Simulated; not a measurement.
Zincblende CsH (r2SCAN geometry), in the program:

```
Cs H
1.0
     0.00000    3.49517    3.49517
     3.49517    0.00000    3.49517
     3.49517    3.49517    0.00000
Cs H
1 1
Cartesian
  0.0000 0.0000 0.0000
  1.7476 1.7476 1.7476
```

G0W0@PBE with 468 empty bands, a screening cutoff of 180 eV and a 4×4×4 mesh (PAW, contour deformation) gives 4.873 eV over the mesh points, from a PBE gap of 2.871 eV; it sums over 473 bands with 459 plane waves in the screening and a wave cutoff of 420 eV. No extrapolation in bands, cutoff or mesh was made for G0W0. All values are calculated for a non-magnetic cell, which may be hypothetical.

Task: Estimate the gap with starting point r2SCAN, with them a wave cutoff of 500 eV.

Result: 5.133 eV (+0.260 eV), from a Kohn-Sham gap of 3.144 eV.

Task: Estimate the gap with potentials of the kind norm-conserving, with them a wave cutoff of 980 eV.

Result: 4.869 eV (-0.004 eV), from a Kohn-Sham gap of 2.870 eV.

Task: Estimate the gap with starting point HSE06.

Result: 5.535 eV (+0.662 eV), from a Kohn-Sham gap of 3.781 eV.

Task: Estimate the gap with frequency model Godby-Needs pole.

Result: 5.003 eV (+0.130 eV), from a Kohn-Sham gap of 2.871 eV.

The runs are scalar-relativistic, without spin-orbit coupling.

Cost: 5 timed runs behind this (inputs of 2 atoms) took 31 to 87 s of wall time each (median 49 s), on one NVIDIA H100 GPU, with 2 threads of AMD EPYC 7R13 (Zen 3). The hosts were shared with other jobs. The program was a development build.
